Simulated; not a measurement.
## Notes on BaO

```
CELL_PARAMETERS angstrom
-5.59488 5.59488 5.59488
5.59488 -5.59488 5.59488
5.59488 5.59488 -5.59488
ATOMIC_POSITIONS crystal
Ba 0.98751 0.98751 0.00000
Ba 0.98751 0.25000 0.73751
Ba 0.00000 0.50000 0.50000
Ba 0.00000 0.75000 0.25000
Ba 0.25000 0.98751 0.73751
Ba 0.25000 0.25000 0.50000
Ba 0.25000 0.51249 0.26249
Ba 0.25000 0.75000 0.00000
Ba 0.50000 0.00000 0.50000
Ba 0.51249 0.25000 0.26249
Ba 0.51249 0.51249 0.00000
Ba 0.50000 0.75000 0.75000
Ba 0.75000 0.00000 0.25000
Ba 0.75000 0.25000 0.00000
Ba 0.75000 0.50000 0.75000
Ba 0.75000 0.75000 0.50000
O 0.50000 0.50000 0.50000
O 0.50000 0.75000 0.25000
O 0.50000 0.00000 0.00000
O 0.50000 0.25000 0.75000
O 0.75000 0.50000 0.25000
O 0.75000 0.75000 0.00000
O 0.75000 0.00000 0.75000
O 0.75000 0.25000 0.50000
O 0.00000 0.50000 0.00000
O 0.00000 0.75000 0.75000
O 0.00000 0.00000 0.50000
O 0.00000 0.25000 0.25000
O 0.25000 0.50000 0.75000
O 0.25000 0.75000 0.50000
O 0.25000 0.00000 0.25000
O 0.25000 0.25000 0.00000
```

The numbers come from plane-wave PAW DFT: PBE, with U_eff = 5.08 eV on O p (all-electron-ortho-atomic projectors), collinear spin, 420 eV, 3×3×3 (shifted by 0.5, 0.5, 0.5 steps) k points, fermi-dirac occupations (width 0.0102 eV). Nothing was relaxed. The cell carries a charge of +1 e on a uniform background.

Magnetic state (reached from a saved solution, and it need not be the lowest): O32 down.

Task: Metal or insulator? Give the gap.

Result: The gap on the k mesh is 1.83 eV; the mesh may miss the band edges, so the true gap of this level can be smaller.

Task: What do density and ELF say about some of the short contacts?

Result: Ba–O at 2.66 Å: least valence density 0.26 e/Å³ and ELF 0.13 there, a closed-shell (ionic or weak) contact. Both are smooth PAW fields, read partly inside the augmentation spheres.

Task: How large are the moments?

Result: O32 -0.95 μB of spin moment in Bader basins; net size 1.00 μB a cell.

Task: Where is the largest force?

Result: The largest is on O19 (and as large on other atoms): 0.09 eV/Å, components (0.06, -0.06, -0.02). It makes 78° with the line to a nearest neighbour, Ba8 at 2.80 Å.

Origin: a cell with a point defect, so it need not be a known compound. Caveats: the state breaks the symmetry of the cell; an odd or shifted mesh can miss the band edges, so this level's true gap may be smaller; charged cell with a uniform background.

Time and hardware: the run behind this (32 atoms in its input) took 5.5 min (wall time) on 4 threads (processor not recorded). The program was a development build.
